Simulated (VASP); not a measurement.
# BeS: two structures compared in the RPA: zincblende and rocksalt

BeS, F-43m (no. 216), 2 atoms in the cell. PBE, RPA total energies; PAW potentials S_GW, Be_GW (PBE set).

## Input

INCAR.step1:
```
SYSTEM = BeS
ISMEAR   = 0              ! smearing method
SIGMA    = 0.05           ! smearing width, eV
EDIFF    = 1E-7           ! SCF threshold, eV
PREC     = Accurate       ! precision mode
LASPH    = .TRUE.         ! aspherical terms in the spheres
LREAL    = .FALSE.        ! projectors in reciprocal space
LCHARG   = .FALSE.        ! write CHGCAR
ENCUT    = 405            ! plane-wave cutoff, eV
GGA      = PE             ! functional
IBRION   = 2              ! ionic algorithm
NSW      = 40             ! ionic steps
ISIF     = 3              ! what is computed and relaxed
EDIFFG   = -0.003         ! ionic threshold
LWAVE    = .FALSE.        ! write WAVECAR
```

INCAR.step3:
```
SYSTEM = BeS
ISMEAR   = 0              ! smearing method
SIGMA    = 0.05           ! smearing width, eV
EDIFF    = 1E-8           ! SCF threshold, eV
PREC     = Accurate       ! precision mode
LASPH    = .TRUE.         ! aspherical terms in the spheres
LREAL    = .FALSE.        ! projectors in reciprocal space
LCHARG   = .FALSE.        ! write CHGCAR
ENCUT    = 300            ! plane-wave cutoff, eV
GGA      = PE             ! functional
LWAVE    = .TRUE.         ! write WAVECAR
ALGO     = Normal         ! electronic algorithm
KPAR     = 4             
```

INCAR.step4, as INCAR.step3 but for:
```
- LWAVE = .TRUE.
- ALGO = Normal
+ ALGO = Eigenval
+ NELM = 1
+ LWAVE = .FALSE.
+ PRECFOCK = Fast
+ LHFCALC = .TRUE.
+ AEXX = 1.0
+ ALDAC = 0.0
+ AGGAC = 0.0
+ HFRCUT = -1
```

INCAR.step5:
```
SYSTEM = BeS
ISMEAR   = 0              ! smearing method
SIGMA    = 0.05           ! smearing width, eV
EDIFF    = 1E-8           ! SCF threshold, eV
PREC     = Accurate       ! precision mode
LASPH    = .TRUE.         ! aspherical terms in the spheres
LREAL    = .FALSE.        ! projectors in reciprocal space
LCHARG   = .FALSE.        ! write CHGCAR
ENCUT    = 300            ! plane-wave cutoff, eV
GGA      = PE             ! functional
ALGO     = ACFDT          ! electronic algorithm
NOMEGA   = 12             ! frequency points
LWAVE    = .FALSE.        ! write WAVECAR
PRECFOCK = Fast         
ESF_SPLINES= .TRUE.        
```

KPOINTS.step1:
```
k-points
0
Gamma
  12 12 12
```

KPOINTS.step3:
```
k-points
0
Gamma
  8 8 8
```

KPOINTS.step5:
```
k-points
0
Gamma
  7 7 7
```

POSCAR.step1:
```
BeS
1.0
    0.0000000000      2.4250000000      2.4250000000
    2.4250000000      0.0000000000      2.4250000000
    2.4250000000      2.4250000000      0.0000000000
S Be
1 1
Direct
    0.0000000000      0.0000000000      0.0000000000
    0.2500000000      0.2500000000      0.2500000000
```

POSCAR.step2:
```
BeS
1.0
    0.0000000000      2.2789656209      2.2789656209
    2.2789656209      0.0000000000      2.2789656209
    2.2789656209      2.2789656209      0.0000000000
S Be
1 1
Direct
    0.0000000000      0.0000000000      0.0000000000
    0.5000000000      0.5000000000      0.5000000000
```

Commands (each step's output is kept before the next begins):
```
cat potpaw_PBE.64/S_GW/POTCAR potpaw_PBE.64/Be_GW/POTCAR > POTCAR
cp INCAR.step1 INCAR
cp KPOINTS.step1 KPOINTS
cp POSCAR.step1 POSCAR
mpirun -np 4 vasp_std > vasp.out
cp CONTCAR CONTCAR.first
rm WAVECAR CHG
cp POSCAR.step2 POSCAR
mpirun -np 4 vasp_std > vasp.out
cp CONTCAR CONTCAR.second
rm WAVECAR CHG
cp CONTCAR.first POSCAR
cp INCAR.step3 INCAR
cp KPOINTS.step3 KPOINTS
mpirun -np 4 vasp_std > vasp.out
cp CONTCAR.first POSCAR
cp INCAR.step4 INCAR
mpirun -np 4 vasp_std > vasp.out
rm WAVECAR CHG
cp CONTCAR.first POSCAR
cp INCAR.step5 INCAR
cp KPOINTS.step5 KPOINTS
mpirun -np 4 vasp_std > vasp.out
rm WAVECAR CHG
cp CONTCAR.second POSCAR
cp INCAR.step3 INCAR
cp KPOINTS.step3 KPOINTS
mpirun -np 4 vasp_std > vasp.out
cp CONTCAR.second POSCAR
cp INCAR.step4 INCAR
mpirun -np 4 vasp_std > vasp.out
rm WAVECAR CHG
cp CONTCAR.second POSCAR
cp INCAR.step5 INCAR
cp KPOINTS.step5 KPOINTS
mpirun -np 4 vasp_std > vasp.out
```

## Result

- RPA energy difference (meV/atom): 608.1

Energy of rocksalt less zincblende, each relaxed in PBE:

| Method | meV/atom |
|---|---|
| PBE | 561.4 |
| Exact exchange, no correlation | 981.5 |
| RPA | 608.1 |

VASP 6.6.1 took 514 s on 4 cores (Intel Xeon Platinum 8488C (Sapphire Rapids)), a shared host.
